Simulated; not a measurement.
Level of theory: DFT PBE, scalar-relativistic, plane waves, PAW. All cells share a 420 eV cutoff and Γ-centred k meshes spaced at most about 0.3 Å⁻¹ (about 0.25 or finer for metals, 2π included). No spin polarisation.

These are static total energies at zero pressure.

Compare these two cells of SnTeS4, each relaxed at this level.

A.

Space group P-3m1 (No. 164). a = 3.763 Å, b = 3.763 Å, c = 13.778 Å, α = 90.00°, β = 90.00°, γ = 120.00°
```json
{"atom": "Sn", "site": "1b", "symmetry": "-3m.", "x": "0.0000", "y": "0.0000", "z": "0.5000"}
{"atom": "Te", "site": "1a", "symmetry": "-3m.", "x": "0.0000", "y": "0.0000", "z": "0.0000"}
{"atom": "S", "site": "2d", "symmetry": "3m.", "x": "0.6667", "y": "0.3333", "z": "0.8858"}
{"atom": "S", "site": "2d", "symmetry": "3m.", "x": "0.6667", "y": "0.3333", "z": "0.3942"}
```

B.

Space group P4mm (No. 99). a = 3.904 Å, b = 3.904 Å, c = 8.905 Å, α = 90.00°, β = 90.00°, γ = 90.00°
```tsv
atom	site	symmetry	x	y	z
Sn	1a	4mm	0.0000	0.0000	0.3060
Te	1b	4mm	0.5000	0.5000	0.6879
S	1b	4mm	0.5000	0.5000	0.3499
S	1a	4mm	0.0000	0.0000	0.6669
S	1b	4mm	0.5000	0.5000	0.9796
S	1a	4mm	0.0000	0.0000	0.0097
```

Question: Which would you expect to be lower, and how large is the difference?

Answer: A is lower, by 277 meV/atom. A has space group P-3m1 (No. 164), 28.2 Å³/atom and a gap of 0.64 eV on its mesh; B has space group P4mm (No. 99), 22.6 Å³/atom and no gap. Counting S atoms around Sn and Te (those within 1.25 times the shortest such distance or 1.15 times the sum of covalent radii; a plus sign parts nearer from farther groups), A has Sn 6, Te 6 and B has Sn 5+1, Te 6. Both come from invented guesses.

No dispersion correction is applied, so the spacing and binding between layers, chains or molecules are poorly described (P-3m1), and this can change margins and order among such cells. Spin–orbit coupling, which can matter for Te, is left out. Kohn–Sham gaps at this level usually fall short of measured ones. The missing spin–orbit coupling can work the other way here. The zero gap of P4mm may come from the functional, which often closes small gaps. Cells relaxed within their symmetry can be saddle points.
